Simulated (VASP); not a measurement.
# GaP: GW band gap, scheme by scheme

GaP, F-43m (no. 216), 2 atoms in the cell. PBE, GW; PAW potentials Ga_d_GW, P_GW (PBE set).

| GW scheme | Iterations | Frequency points | Quasiparticle gap on the mesh (eV) | Gap of the starting point on the mesh (eV) | Quasiparticle gap at the zone centre (eV) | Starting gap at the zone centre (eV) | Correction of the gap between the band edges on the mesh (eV) | Time (s) |
|---|---|---|---|---|---|---|---|---|
| G0W0 low-scaling | 1 | 12 | 2.10 | 1.63 | 2.68 | 1.82 | 0.47 | 960 |
| G0W0 | 1 | 96 | 2.13 | 1.63 | 2.71 | 1.82 | 0.50 | 77 |
| evGW | 4 | 96 | 2.35 | 1.63 | 2.98 | 1.82 | 0.72 | 266 |
| QSGW | 5 | 96 | 2.63 | 1.63 | 3.32 | 1.82 | 1.00 | 708 |

Limits: the gaps are those between levels on the mesh, so a band edge that lies off it isn't seen.

## Input of the first row

INCAR.step1:
```
SYSTEM = GaP
PREC = Accurate ; ENCUT = 500
ISMEAR = 0 ; SIGMA = 0.05
LASPH = .TRUE. ; LREAL = .FALSE.
GGA = PE ; ALGO = Normal
EDIFF = 1E-8 ; NELM = 150
LWAVE = .TRUE. ; LCHARG = .FALSE.
KPAR = 4
```

INCAR.step2, as INCAR.step1 but for:
```
- ALGO = Normal
- NELM = 150
+ ALGO = Exact
+ NELM = 1
+ ISTART = 1
+ NBANDS = 192
+ LOPTICS = .TRUE.
```

INCAR.step3:
```
SYSTEM = GaP
PREC = Accurate ; ENCUT = 500
ISMEAR = 0 ; SIGMA = 0.05
LASPH = .TRUE. ; LREAL = .FALSE.
GGA = PE ; ALGO = G0W0R
NBANDS = 192 ; NBANDSGW = 13
ENCUTGW = 160 ; NOMEGA = 12
PRECFOCK = Fast ; ISTART = 1
LWAVE = .FALSE. ; LCHARG = .FALSE.
MAXMEM = 1800 ; LFOCKSTD = .TRUE.
```

KPOINTS:
```
k-points
0
Gamma
  4 4 4
```

POSCAR:
```
GaP
1.0
    0.0000000000      2.7252500000      2.7252500000
    2.7252500000      0.0000000000      2.7252500000
    2.7252500000      2.7252500000      0.0000000000
Ga P
1 1
Direct
    0.0000000000      0.0000000000      0.0000000000
    0.7500000000      0.7500000000      0.7500000000
```

Commands (each step's output is kept before the next begins):
```
cat potpaw_PBE.64/Ga_d_GW/POTCAR potpaw_PBE.64/P_GW/POTCAR > POTCAR
cp INCAR.step1 INCAR
mpirun -np 4 vasp_std > vasp.out
cp INCAR.step2 INCAR
mpirun -np 4 vasp_std > vasp.out
cp INCAR.step3 INCAR
mpirun -np 4 vasp_std > vasp.out
```

Changes of the last row against the first:
```
(step 3)
- ALGO = G0W0R
- NBANDSGW = 13
- NOMEGA = 12
- MAXMEM = 1800
- LFOCKSTD = True
+ ALGO = QPGW
+ NBANDSGW = 19
+ NOMEGA = 96
+ NELMGW = 5
+ OMEGAMAX = 20
+ LOPTICS = True
+ LPEAD = True
+ KPAR = 4
```

VASP 6.6.1 took 960 s on 4 cores (Intel Xeon Platinum 8259CL @ 2.50GHz (Skylake/Cascade Lake)), a shared host.
